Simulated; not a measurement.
# LaAs: a single-point run

Wanted: a converged single-point run for LaAs, and a check of what comes out. The structure is shown as the input types it. The cell is built on a prototype (CsCl type) and needn't be the phase found in nature.

Method: density functional or hybrid calculation with the settings of its input, plane waves (as first typed).

5 further runs of the same task are left out: 2 for a known fault of the program, 3 that didn't finish.

## (1) The structure to begin with

The structure is cubic, space group Pm-3m (No. 221). Conventional cell: a = 3.744 Å, b = 3.744 Å, c = 3.744 Å, α = 90.00°, β = 90.00°, γ = 90.00°. La (site symmetry m-3m) is surrounded by 8 As at 3.24 Å. Around As (site symmetry m-3m) lie 8 La at 3.24 Å.

As a file:

```cif
data_structure
_symmetry_space_group_name_H-M 'Pm-3m'
_symmetry_Int_Tables_number 221
_cell_length_a 3.7441
_cell_length_b 3.7441
_cell_length_c 3.7441
_cell_angle_alpha 90.000
_cell_angle_beta 90.000
_cell_angle_gamma 90.000
_cell_volume 52.48
loop_
_atom_site_label
_atom_site_type_symbol
_atom_site_symmetry_multiplicity
_atom_site_Wyckoff_symbol
_atom_site_fract_x
_atom_site_fract_y
_atom_site_fract_z
_atom_site_occupancy
La1 La 1 a 0.00000 0.00000 0.00000 1
As1 As 1 b 0.50000 0.50000 0.50000 1
```

## (2) Input and run

input.yaml reads:

```yaml
crystal:
  lattice:
    - [3.7440549192, 0.0, 0.0]
    - [0.0, 3.7440549192, 0.0]
    - [0.0, 0.0, 3.7440549192]
  atoms:
    - { symbol: La, position: [0.0, 0.0, 0.0] }
    - { symbol: As, position: [0.5, 0.5, 0.5] }
kpoints:
  mp_grid: { grid: [1, 1, 1] }
hamiltonian:
  xc: pbe
scf:
  occupations: { method: fermi_dirac, width: 0.02 }
  n_extra_bands: 4
output:
  forces: true
  stress: true
  eigenvalues: true
```

Started as:

```console
$ dft run input.yaml --threads 4 --pin off --max-ram 3686MiB --backend cpu --events-out ev --progress --plain --runs-dir out
```

What happens when this is run?

The program finished normally. It gives a pressure of 25 GPa, which is large; a structure far from rest gives such values too, whatever the setting.

The suspect setting: kpoints.mp_grid.grid is [1, 1, 1]. One k-point can't sample the Brillouin zone of so small a cell.

Run again and compare: set kpoints.mp_grid.grid to [6, 6, 6].

Cost: of two timed runs behind this (inputs of 2 atoms), the shorter needed 0.41 s of wall time and the longer 0.59 s, on 4 threads of Arm Neoverse V1. Of these: PBE single point, 0.59 s. The hosts were shared with other jobs. The program was a development build.
